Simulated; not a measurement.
This input for PbS (zincblende structure) was spoiled on purpose:

```yaml
crystal:
  lattice:
    - [0.0, 3.3238313106, 3.3238313106]
    - [3.3238313106, 0.0, 3.3238313106]
    - [3.3238313106, 3.3238313106, 0.0]
  atoms:
    - { symbol: Pb, position: [0.0, 0.0, 0.0] }
    - { symbol: S, position: [0.25, 0.25, 0.25] }
basis:
  ecutwfc: 420
  ecutrho_ratio: 4
kpoints:
  mp_grid: { grid: [10, 10, 10] }
hamiltonian:
  xc: pbe
  pseudopotentials: { kind: nc }
scf:
  occupations: { method: gaussian, width: 0.05 }
  max_iter: 50
output:
  forces: true
  stress: true
magnetization:
  spin_polarized: true
  spin_orbit: true
```

Launched as:
```sh
dft run input.yaml --threads 2 --pin off --max-ram 2662MiB --backend cpu --events-out ev --progress --plain --runs-dir out
```

Q: What is wrong with it?

A: Spin-orbit coupling on scalar files. Against the sound input: magnetization: {"spin_polarized": true, "spin_orbit": true}; hamiltonian.pseudopotentials: {"kind": "nc"} (the cap on iterations is only a precaution).

What the program printed:

```
Error: 2 input errors — fix all and re-run
  1. inconsistent input (magnetization.spin_orbit, magnetization.noncollinear): true requires noncollinear: true — spin–orbit coupling acts on 2-spinor wavefunctions; set both flags
  2. inconsistent input (magnetization.spin_orbit, hamiltonian.pseudopotentials.kind): true requires a fully-relativistic hamiltonian.pseudopotentials.kind (nc_fr or paw_fr), or kind: all_electron without datasets and paw, which then solves Dirac's equation on LAPW. paw_fr resolves this project's PAW files (source: dft) by j as it reads them
```

The input was refused before any iteration. It ran for 0.02 s on 2 threads of Arm Neoverse V1, with other jobs on the host, peak memory 0.031 GiB. The run before the change (PBE, 420 eV, 10×10×10 mesh) gave:

| run | P (GPa) | gap on the mesh (eV) | cell moment (μB) | largest force component (eV/Å) |
| --- | --- | --- | --- | --- |
| sound | 0.0 | 0.89 | – | 0.000 |

The start was a prototype's sites filled with these elements. The Crystallography Open Database lists the compound in space groups C2/m, Fm-3m (rock salt), so this is a trial structure.

Of that run: Kohn–Sham gaps of semilocal functionals lie under measured ones, often by a third or more.
